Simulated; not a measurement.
Pressure against volume in KRb

It was reached by relaxing an invented guess, and it needn't be the stable form of this composition.

Method: DFT PBE, scalar-relativistic, plane waves, PAW. Settings of the last relaxation (4-atom cell): 420 eV, 12×12×4 k points, Gaussian smearing of 0.10 eV, no spin polarisation.

```cif
data_structure
_symmetry_space_group_name_H-M 'P6_3/mmc'
_symmetry_Int_Tables_number 194
_cell_length_a 4.9014
_cell_length_b 4.9014
_cell_length_c 15.8287
_cell_angle_alpha 90.000
_cell_angle_beta 90.000
_cell_angle_gamma 120.000
_cell_volume 329.32
loop_
_atom_site_label
_atom_site_type_symbol
_atom_site_symmetry_multiplicity
_atom_site_Wyckoff_symbol
_atom_site_fract_x
_atom_site_fract_y
_atom_site_fract_z
_atom_site_occupancy
K1 K 2 c 0.33333 0.66667 0.25000 1
Rb1 Rb 2 a 0.00000 0.00000 0.50000 1
```

The cell was set to several volumes, with shape and atoms relaxed at each where symmetry leaves them free. Pressure is positive in compression, and energies count from the lowest row. No row has a gap on its mesh.

```
row  V (Å³/atom)  P (GPa)  ΔE (meV/atom)
  1       72.451     0.52           14.6
  2       74.921        ?              ?
  3       77.391     0.23            3.4
  4       79.861     0.11            0.8
  5       82.331     0.01            0.0
  6       84.801    -0.08            0.6
  7       87.271    -0.16            2.5
  8       90.564    -0.24            6.7
```

Task: Find B = −V·ΔP/ΔV from rows 4 and 6 and from rows 1 and 3, and from the two its slope B′ and its value B0 at zero pressure.

Result: Rows 4 and 6 give −(79.861 + 84.801)/2 × (-0.08 − (0.11))/(84.801 − 79.861) = 3.2 GPa at a mean pressure of 0.01 GPa. Rows 1 and 3 give −(72.451 + 77.391)/2 × (0.23 − (0.52))/(77.391 − 72.451) = 4.4 GPa at a mean pressure of 0.38 GPa. So B′ = (4.4 − 3.2)/(0.38 − (0.01)) = 3.24 and B0 = 3.2 − 3.24 × (0.01) = 3.2 GPa. A third-order Birch–Murnaghan fit to all the energies gives B0 = 3.1 GPa and B′ = 3.8.

Task: Estimate the pressure and energy of row 2.

Result: From row 5, V0 = 82.331 × (1 + (0.01)/3.2) = 82.588 Å³/atom. Murnaghan's form P = (B0/B′)·[(V0/V)^B′ − 1] gives (3.2/3.24) × [(82.588/74.921)^3.24 − 1] = 0.37 GPa; the computed pressure is 0.36 GPa, so the estimate is off by +0.01 GPa. The work of compression from row 3, with the mean of the two pressures, gives ΔE = 3.4 + (0.37 + 0.23)/2 × (77.391 − 74.921)/160.2 × 1000 = 8.0 meV/atom (1 eV/Å³ = 160.2 GPa); the computed value is 7.9 meV/atom.

All volumes keep the k mesh of the relaxed cell. A later test with randomly moved atoms came back to the same energy, though modes that don't fit the test's cell weren't probed.

Wall time of the runs with 4 atoms in the input, where recorded: PBE cell relaxation (2 runs), 12 to 26 s each; PBE fixed-volume relaxation (7 runs), 23 to 29 s each. They ran on one thread of Intel Xeon Platinum 8488C (Sapphire Rapids). Launch command: `dft run input.yaml --threads 1 --pin off --max-ram 2560MiB --backend cpu --events-out ev --progress --plain --runs-dir out`. The times give a sense of scale, and aren't a controlled comparison. The hosts were shared with other jobs. The program was a development build.
